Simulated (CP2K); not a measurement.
The system is ZrAs.

```
CELL_PARAMETERS angstrom
3.10380 0.00000 0.00000
-1.55190 2.68797 0.00000
0.00000 0.00000 5.40108
ATOMIC_POSITIONS crystal
Zr 0.00000 0.00000 0.00000
As 0.00000 0.00000 0.50000
```

The cell was built by a generator and needn't be a form met in nature.

Program: CP2K 2026.2. Alike in all runs: task single point; potentials or basis POTENTIAL_UZH Zr GTH-PBE-q12, As GTH-PBE-q5; TZVP-MOLOPT-PBE-GTH basis; no spin polarisation; cell as given; k mesh 10 × 10 × 5; smearing fermi-dirac 0.05 eV.

Problem. Order these runs on this cell by their pressure, lowest first.
A. level PBE; NGRIDS 4
B. level PBEsol+D3(BJ)+ATM; NGRIDS 5; cutoff radius of the dispersion sum (A) 20
C. level PBEsol+rVV10; NGRIDS 5; cutoff of the non-local correlation (Ry) 300

Solution. B (-5.2 GPa), C (-2.4 GPa), A (0.7 GPa).

Caveats: the basis of atomic orbitals isn't converged, which shifts pressures, moduli and gaps; the potentials were made for another functional, which shifts forces and pressure (some runs); pairwise dispersion overbinds metals, which lowers pressure and volume (some runs).

Not every run made on this cell is shown here.

Timing: 3 timed runs behind this (inputs of 2 atoms) needed 65 to 70 s of wall time each, on one thread of Arm Neoverse V1. Among them: PBE single point, 65 s. Launch command: `OMP_NUM_THREADS=1 cp2k.psmp -i zras_scf.inp -o zras_scf.out`. The hosts were shared, so the times are rough.
